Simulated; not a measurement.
Orderings of Be₃ZnSe₄ on the zinc blende lattice

These are results of an electronic-structure code, DFT PBE, scalar-relativistic, plane waves, PAW, not measurements. All cells share a 420 eV cutoff and Γ-centred k meshes spaced at most about 0.3 Å⁻¹ (2π included). No spin polarisation.

These are static total energies at zero pressure. Each row is a relaxed arrangement of Be and Zn on shared sites of the zinc blende type. The column n gives the unlike atoms among the 12 nearest shared sites, averaged over those sites; energies count from the lowest row.

| row | space group | source | atoms | n (of 12) | V (Å³/atom) | gap on mesh (eV) | ΔE (meV/atom) |
| --- | --- | --- | --- | --- | --- | --- | --- |
| 1 | R3m (No. 160) | invented | 8 | 3.00 | 18.85 | 2.25 | 18.7 |
| 2 | P-4m2 (No. 115) | invented | 8 | 4.00 | 18.80 | 2.60 | ? |
| 3 | Amm2 (No. 38) | invented | 8 | 5.00 | 18.86 | 2.47 | 16.6 |
| 4 | P-43m (No. 215) | invented | 8 | 6.00 | 18.81 | 2.75 | 10.7 |
| 5 | I-42m (No. 121) | invented | 8 | 6.00 | 18.76 | 2.74 | 0.0 |

The cell of row 2:

```
Be Zn Se
1.0
     3.74652    0.00000    0.00000
     0.00000    3.74652    0.00000
     0.00000    0.00000   10.71555
Be Zn Se
3 1 4
Direct
  0.50000 0.50000 0.73744
  0.00000 0.00000 0.50000
  0.50000 0.50000 0.26256
  0.00000 0.00000 0.00000
  0.00000 0.50000 0.85427
  0.50000 0.00000 0.61856
  0.50000 0.00000 0.14573
  0.00000 0.50000 0.38144
```

Question: Estimate the missing energy, and say where the row ranks.

Answer: 6.1 meV/atom, above row 5 and below row 4. The count n alone doesn't order these rows. Rows 4 and 5 share n and still differ by 10.7 meV/atom, so farther pairs, strain or a change of electronic state count too. Row 2: Around Be on a site of symmetry 2mm lie 4 Se at 2.25–2.27 Å; Be on a site of symmetry -4m2 has 4 Se at 2.26 Å; Zn is surrounded by 4 Se at 2.44 Å; Se on its first site has 2 Be at 2.25 Å and 2 Zn at 2.44 Å; 1 more site not described.

Kohn–Sham gaps at this level usually fall short of measured ones. Only small cells were tried; in real samples the shared sites are often disordered. Some types were kept out of the candidates beforehand, so the set may lack a known form.
